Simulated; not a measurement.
A relaxed cell of HfH3F is given with its symmetry left out. The cell was found from a structure generator's guess, not taken from experiment.

Computed with DFT PBE, scalar-relativistic, plane waves, PAW. Cutoff 420 eV, Γ-centred mesh, Gaussian smearing, no spin polarisation.

```cif
data_structure
_symmetry_space_group_name_H-M 'P 1'
_symmetry_Int_Tables_number 1
_cell_length_a 5.0899
_cell_length_b 5.0899
_cell_length_c 6.9859
_cell_angle_alpha 112.091
_cell_angle_beta 112.091
_cell_angle_gamma 35.949
_cell_volume 97.59
loop_
_atom_site_label
_atom_site_type_symbol
_atom_site_fract_x
_atom_site_fract_y
_atom_site_fract_z
_atom_site_occupancy
Hf1 Hf 0.10251 0.10251 0.05397 1
Hf2 Hf 0.90161 0.90161 0.44554 1
H1 H 0.99185 0.99185 0.23461 1
H2 H 0.96475 0.96475 0.75329 1
H3 H 0.67701 0.67701 0.26866 1
H4 H 0.30686 0.30686 0.52321 1
H5 H 0.32558 0.32558 0.23836 1
H6 H 0.47320 0.47320 0.00349 1
F1 F 0.55999 0.55999 0.53870 1
F2 F 0.69732 0.69732 0.93639 1
```

Formation energies are uncorrected and refer to the elements' standard structures at the same level (F₂, H₂ as molecules).

Problem. What space group does it have?

Solution. Cm (No. 8). Conventional cell: a = 9.683 Å, b = 3.141 Å, c = 6.986 Å, β = 113.3°. Hf on its first site has 7 H at 1.95–2.09 Å, 2 F at 2.14 Å, 1 H at 3.09 Å and 2 Hf at 3.14 Å; around Hf on its second site lie 7 H at 1.99–2.06 Å, 2 F at 2.11 Å and 2 Hf at 3.14 Å; H on its first site is surrounded by 2 Hf at 1.95–1.99 Å and 6 H at 2.21–2.32 Å; around F on its first site lie 2 Hf at 2.11 Å, 7 H at 2.41–2.58 Å and 1 F at 2.56 Å; 6 more sites not described.

Problem. How far does it lie from the elements in energy?

Solution. −1.062 eV/atom. It lies below the elements, which doesn't yet make it stable against other compounds or structures.

Problem. Is it a metal?

Solution. No, the gap on the 8×8×4 mesh is 3.22 eV.

The last run used an 8×8×4 mesh (in the run's order of axes) for its 10-atom cell and Gaussian smearing of 0.02 eV. Spin–orbit coupling, which can matter for Hf, is left out. Kohn–Sham gaps at this level usually fall short of measured ones. With hydrogen, zero-point motion can shift formation energies by some tens of meV/atom. This cell was reached by moving the atoms of another relaxed cell at random and relaxing again, last within the group found; it had no such test of its own.

Wall times with 10 atoms in the input, where recorded: PBE single point, 21 s; PBE cell relaxation (2 runs), 2 to 2.7 min each. They ran on one thread of Intel Xeon Platinum 8259CL (Skylake/Cascade Lake). Launch command: `dft run input.yaml --threads 1 --pin off --max-ram 2560MiB --backend cpu --events-out ev --progress --plain --runs-dir out`. The times give a sense of scale, and aren't a controlled comparison. The hosts were shared, and the program was a development build.
